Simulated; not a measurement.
# Pressure against volume in Li2Y2Sn

It was reached by relaxing an invented guess, and it needn't be the stable form of this composition.

Level of theory: DFT PBE, scalar-relativistic, plane waves, PAW. Plane waves to 420 eV, a 6×6×8 mesh through Γ for the 10-atom cell and 0.10 eV Gaussian smearing; no spin polarisation.

```cif
data_structure
_symmetry_space_group_name_H-M 'P 1'
_symmetry_Int_Tables_number 1
_cell_length_a 7.0415
_cell_length_b 7.0415
_cell_length_c 4.7241
_cell_angle_alpha 90.000
_cell_angle_beta 90.000
_cell_angle_gamma 90.000
_cell_volume 234.24
loop_
_atom_site_label
_atom_site_type_symbol
_atom_site_fract_x
_atom_site_fract_y
_atom_site_fract_z
_atom_site_occupancy
Li1 Li 0.12831 0.62831 0.00000 1
Li2 Li 0.87169 0.37169 0.00000 1
Li3 Li 0.62831 0.87169 0.00000 1
Li4 Li 0.37169 0.12831 0.00000 1
Y1 Y 0.68384 0.18384 0.50000 1
Y2 Y 0.31616 0.81616 0.50000 1
Y3 Y 0.18384 0.31616 0.50000 1
Y4 Y 0.81616 0.68384 0.50000 1
Sn1 Sn 0.00000 0.00000 0.00000 1
Sn2 Sn 0.50000 0.50000 0.00000 1
```

The cell was set to several volumes, with shape and atoms relaxed at each where symmetry leaves them free. Pressure is positive in compression, and energies count from the lowest row. No row has a gap on its mesh.

```csv
row,V (Å³/atom),P (GPa),ΔE (meV/atom)
1,20.613,6.81,54.0
2,21.316,4.73,28.8
3,22.018,?,?
4,22.721,1.36,2.9
5,23.424,0.00,0.0
6,24.127,-1.17,2.7
7,24.829,-2.19,10.2
8,25.766,-3.33,26.5
```

Question: Find B = −V·ΔP/ΔV from rows 4 and 6 and from rows 1 and 2, and from the two its slope B′ and its value B0 at zero pressure.

Answer: Rows 4 and 6 give −(22.721 + 24.127)/2 × (-1.17 − (1.36))/(24.127 − 22.721) = 42.1 GPa at a mean pressure of 0.10 GPa. Rows 1 and 2 give −(20.613 + 21.316)/2 × (4.73 − (6.81))/(21.316 − 20.613) = 62.0 GPa at a mean pressure of 5.77 GPa. So B′ = (62.0 − 42.1)/(5.77 − (0.10)) = 3.51 and B0 = 42.1 − 3.51 × (0.10) = 41.7 GPa. A third-order Birch–Murnaghan fit to all the energies gives B0 = 42.1 GPa and B′ = 3.8.

Question: Estimate the pressure and energy of row 3.

Answer: From row 5, V0 = 23.424 × (1 + (0.00)/41.7) = 23.424 Å³/atom. Murnaghan's form P = (B0/B′)·[(V0/V)^B′ − 1] gives (41.7/3.51) × [(23.424/22.018)^3.51 − 1] = 2.88 GPa; the computed pressure is 2.93 GPa, so the estimate is off by -0.05 GPa. The work of compression from row 4, with the mean of the two pressures, gives ΔE = 2.9 + (2.88 + 1.36)/2 × (22.721 − 22.018)/160.2 × 1000 = 12.2 meV/atom (1 eV/Å³ = 160.2 GPa); the computed value is 12.2 meV/atom.

All volumes keep the k mesh of the relaxed cell. A later test with randomly moved atoms came back to the same energy, though modes that don't fit the test's cell weren't probed.

Wall-clock times with 10 atoms in the input, where recorded: PBE cell relaxation (2 runs), 32 to 86 s each; PBE fixed-volume relaxation (7 runs), 36 to 94 s each. They ran on one thread of Intel Xeon 6975P-C (Granite Rapids). Launch command: `dft run input.yaml --threads 1 --pin off --max-ram 2560MiB --backend cpu --events-out ev --progress --plain --runs-dir out`. Each time covers all that its run computed. The hosts were shared, so the times are rough. The program was a development build.
